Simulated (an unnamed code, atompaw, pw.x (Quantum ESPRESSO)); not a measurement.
# Equation-of-state test of one PAW (atompaw) potential (osmium (Os))

| Property | Result |
| --- | --- |
| Element | osmium |
| Generator | atompaw 4.2.0.5 |
| Type | PAW |
| Functional | LDA (PW92) |
| Relativity | scalar-relativistic |
| Frozen core | [Xe] 4f14 |
| Valence charge | 8 |
| Reference configuration | 5d6 6s2 6p0 |
| Partial waves | 6s (bound): rc 3.00 bohr; 6s channel at 3.6 Ry: rc 2.60 bohr; 6p (bound, empty): rc 3.00 bohr; 6p channel at 1.9 Ry: rc 3.00 bohr; 5d (bound): rc 3.00 bohr; 5d channel at 0.75 Ry: rc 2.10 bohr |
| Local potential | bessel scheme, radius 2.75 bohr |
| Core correction | smooth core density matched at 1.75 bohr |
| Augmentation charge | besselshape compensation charge, radius 2.65 bohr; PAW radius 3.00 bohr; waves and projectors: custom polynom vanderbiltortho |

Crystal test: fcc Os in pw.x 7.5, no spin, 15³ k-points, Fermi–Dirac smearing 0.01 Ry, cutoffs 40/400 Ry. The lattice is a test structure that the element need not adopt, and mesh and smearing are coarse.

pw.x input:

```
&control
  calculation='scf', prefix='x', pseudo_dir='./', outdir='./tmp', tstress=.true., disk_io='none'
/
&system
  ibrav=0, nat=1, ntyp=1, ecutwfc=40, ecutrho=400, nbnd=11,
  occupations='smearing', smearing='fd', degauss=0.01
/
&electrons
  conv_thr=1e-09, mixing_beta=0.4, electron_maxstep=70
/
ATOMIC_SPECIES
Os 1.0 Os.UPF
CELL_PARAMETERS angstrom
  0.00000000 1.90078453 1.90078453
  1.90078453 0.00000000 1.90078453
  1.90078453 1.90078453 0.00000000
ATOMIC_POSITIONS crystal
Os 0.0000 0.0000 0.0000
K_POINTS automatic
15 15 15 0 0 0
```

```bash
pw.x < Os.scf.in > Os.scf.out
```

**Question.** How does the run end?

**Answer.** It converges; the pressure is 24.56 GPa against 0.40 GPa from all-electron LAPW. The largest radius (3.00 bohr) exceeds half the bond length (2.54 bohr), so the spheres overlap, which is one possible source of error among others. This is a poor potential for the solid. The log shows:

```
Message from routine setup:
     using ibrav=0 with symmetry is DISCOURAGED, use correct ibrav instead
     lattice parameter (alat)  =       5.0798  a.u.
     unit-cell volume          =      92.6884 (a.u.)^3
     number of electrons       =         8.00
     number of Kohn-Sham states=           11
     kinetic-energy cutoff     =      40.0000  Ry
     charge density cutoff     =     400.0000  Ry
     scf convergence threshold =      1.0E-09
     Exchange-correlation= SLA PW NOGX NOGC
     number of k points=   120  Fermi-Dirac smearing, width (Ry)=  0.0100
     iteration #  1     ecut=    40.00 Ry     beta= 0.40
     total energy              =    -678.13876580 Ry
     estimated scf accuracy    <       0.00669874 Ry
     iteration #  2     ecut=    40.00 Ry     beta= 0.40
     total energy              =    -678.13826763 Ry
     estimated scf accuracy    <       0.00203819 Ry
     iteration #  3     ecut=    40.00 Ry     beta= 0.40
     total energy              =    -678.13857734 Ry
     estimated scf accuracy    <       0.00004031 Ry
     iteration #  4     ecut=    40.00 Ry     beta= 0.40
     total energy              =    -678.13858805 Ry
     estimated scf accuracy    <       0.00000034 Ry
     iteration #  5     ecut=    40.00 Ry     beta= 0.40
     total energy              =    -678.13858833 Ry
     estimated scf accuracy    <       0.00000004 Ry
     iteration #  6     ecut=    40.00 Ry     beta= 0.40
     the Fermi energy is    19.0161 ev
!    total energy              =    -678.13858834 Ry
     estimated scf accuracy    <          8.5E-10 Ry
     smearing contrib. (-TS)   =      -0.00300993 Ry
     convergence has been achieved in   6 iterations
          total   stress  (Ry/bohr**3)                   (kbar)     P=      245.63
     Message from routine punch:
     Nothing written, as per user request (disk_io='none')
```

Cost: one of the runs behind this, made with atompaw, needed 9.9 s (wall time) on one thread of AMD EPYC 9R45. Command: `atompaw < Os.input > Os.log`. The host was shared, so the time is rough.
